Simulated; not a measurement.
**B started on a Ga site and B started on a Ga site, 6.93 Å apart on the ideal sites in zincblende GaAs, 64 atoms, charge 0**

All numbers come from an electronic-structure code (PAW, plane waves, no spin–orbit coupling) at the single k point (¼, ¼, ¼) without its symmetry partners. The atoms were relaxed with PBEsol in a fixed cell; other functionals are single points on those atoms unless said otherwise. The valence top and gap of the host come from its small cell on a dense mesh, with the band extrema sought between the mesh points, lined up by the mean potential, PBEsol gap 0.42 eV, r²SCAN gap 0.99 eV.

Relaxed structure:

```xyz
64
Lattice="11.3200 0.0000 0.0000 0.0000 11.3200 0.0000 0.0000 0.0000 11.3200" Properties=species:S:1:pos:R:3 pbc="T T T"
Ga    0.0561    0.0557   11.3175
Ga    0.0036    0.0029    5.6495
Ga    0.0580    5.6062    0.0195
Ga    0.0048    5.6614    5.6630
Ga    5.6064    0.0573    0.0191
Ga    5.6617    0.0041    5.6630
Ga    5.5989    5.5988   11.3135
Ga    2.8835    2.8827    5.6618
Ga    2.8337    8.4971    0.0033
Ga    2.8854    8.4371    5.6780
Ga    8.4981    2.8333    0.0033
Ga    8.4383    2.8845    5.6779
Ga    8.4945    8.4934   11.3068
Ga    8.4306    8.4298    5.6507
Ga    2.8468    0.0528    2.7723
Ga    2.8340    0.0613    8.5444
Ga    2.8783    5.5974    2.8193
Ga    2.9046    5.6209    8.4895
Ga    8.5026    0.0126    2.8334
Ga    8.4845   11.3123    8.4919
Ga    8.4263    5.6781    2.8875
Ga    8.4371    5.6581    8.4278
Ga    0.0533    2.8459    2.7718
Ga    0.0621    2.8339    8.5439
Ga    0.0132    8.5030    2.8331
Ga   11.3130    8.4840    8.4913
Ga    5.5984    2.8781    2.8187
Ga    5.6219    2.9036    8.4890
Ga    5.6790    8.4258    2.8869
Ga    5.6592    8.4370    8.4271
B     5.6397    5.6395    5.6322
B     2.8210    2.8205   11.2890
As    1.5829    1.5822    1.2482
As    1.4431    1.4424    7.0686
As    1.4488    7.0737    1.4435
As    1.4227    7.0455    7.1056
As    7.0741    1.4480    1.4430
As    7.0464    1.4219    7.1053
As    7.0484    7.0474    1.3931
As    6.8963    6.8958    6.8892
As    4.0705    4.0702    1.2386
As    4.4076    4.4070    6.9173
As    4.2585    9.8726    1.4470
As    4.2424    9.9362    7.1036
As    9.8733    4.2582    1.4470
As    9.9366    4.2422    7.1036
As    9.9352    9.9351    1.4066
As    9.8758    9.8753    7.0588
As    4.2467    1.4191    4.2455
As    4.1015    1.6067   10.0393
As    4.3975    6.8903    4.3809
As    4.2528    7.0833    9.9080
As    9.9101    1.4564    4.2257
As    9.9079    1.4156    9.9011
As    9.9111    7.0792    4.2436
As    9.9054    7.0330    9.8854
As    1.4193    4.2456    4.2457
As    1.6072    4.1010   10.0398
As    1.4573    9.9094    4.2261
As    1.4158    9.9071    9.9014
As    6.8909    4.3965    4.3809
As    7.0834    4.2519    9.9084
As    7.0793    9.9102    4.2438
As    7.0337    9.9046    9.8857
```

Chemical potentials μ are those of reference phases of the elements at zero temperature by the same functional (the usual solids, diamond for C, grey Sn, and the molecules H2, N2, O2, F2, Cl2, Br2 and S8).

| functional | E(defect) − E(host) − Σ nμ + q·E_VBM (eV) | monopole (eV) | alignment (eV) | formation energy at E_F = VBM (eV) | moment (μB) | wall time, shared host |
| --- | --- | --- | --- | --- | --- | --- |
| PBEsol | 3.05 | 0.00 | 0.00 | 3.05 | 0 (no spin) | 9.5 s on NVIDIA GB300 (relaxation) |
| r²SCAN | 3.41 | 0.00 | 0.00 | 3.41 | 0 (no spin) | 7.6 s on NVIDIA GB300 |

r²SCAN one-electron levels near the gap (the ten most localised at most), from the host's valence top:

```
level (eV)  spin  filling  atoms sharing it  element of the atom with most weight
      1.23  both     0.00              47.7                                spread
```

All elements are taken at their own reference at once; growth conditions shift these energies, within the limits that competing phases set.

One k point and a cell of this size can leave errors of several tenths of an eV in such numbers.
